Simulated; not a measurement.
Structure: SrZn2As2 (CaAl2Si2 type), at its r2SCAN minimum. Space group P-3m1 (No. 164), trigonal; conventional cell a = 4.216 Å, c = 7.267 Å, 22.37 Å³ an atom. Around Sr lie 6 As at 3.14 Å; around Zn lie 4 As at 2.54–2.59 Å; around As lie 4 Zn at 2.54–2.59 Å and 3 Sr at 3.14 Å.

3 runs of a PAW code on this cell differ in the functional (and in the settings that go with it). Levels are in eV from each run's valence top; v1 is the last filled band, c1 the first empty one.

Run A, mean stress +0.7 GPa (compression positive):

| point | v2 | v1 | c1 | c2 |
| --- | --- | --- | --- | --- |
| Γ | 0.00 | 0.00 | 1.75 | 2.17 |
| M | -2.39 | -1.60 | 1.92 | 4.18 |
| K | -2.46 | -2.38 | 4.42 | 4.74 |
| A | -0.74 | -0.74 | 1.78 | 3.04 |

Run B, mean stress -3.8 GPa (compression positive):

| point | v2 | v1 | c1 | c2 |
| --- | --- | --- | --- | --- |
| Γ | 0.00 | 0.00 | 0.18 | 0.56 |
| M | -2.20 | -1.45 | 0.59 | 2.61 |
| K | -2.21 | -2.10 | 3.04 | 3.05 |
| A | -0.70 | -0.70 | 0.19 | 1.53 |

Run C, mean stress 0.0 GPa (compression positive):

| point | v2 | v1 | c1 | c2 |
| --- | --- | --- | --- | --- |
| Γ | 0.00 | 0.00 | 0.72 | 1.31 |
| M | -2.17 | -1.46 | 1.00 | 3.13 |
| K | -2.25 | -2.14 | 3.56 | 3.60 |
| A | -0.67 | -0.67 | 0.75 | 2.06 |

Question: Match the runs to LDA, r2SCAN, PBE0.

Answer: A is PBE0, B is LDA, C is r2SCAN. In order of the gap: LDA 0.17, r2SCAN 0.72, PBE0 1.74 eV. The stress vanishes for r2SCAN, which relaxed the cell.

The calculation is spin-unpolarised, and the structure need not be a phase that has been made.

The runs are scalar-relativistic, without spin-orbit coupling.

The stress of a hybrid is loosely converged in these runs.

The meshes of the hybrids are coarse, so their gaps aren't converged to the digits shown.

Wall times with 5 atoms in the input: LDA single point, 9.8 s; PBE band structure, 12 s; r2SCAN single point, 19 s; r2SCAN relaxation, 31 s; PBE relaxation, 68 s; PBE0 single point, 2.7 min. They ran on 4 threads of AMD EPYC 7R43 (Zen 3). Launch command: `dft run input.yaml --threads 4 --pin off --max-ram 7372MiB --backend cpu --events-out ev --progress --plain --runs-dir out`. Each time covers all that its run computed. The hosts were shared, so the times are rough. The program was a development build.
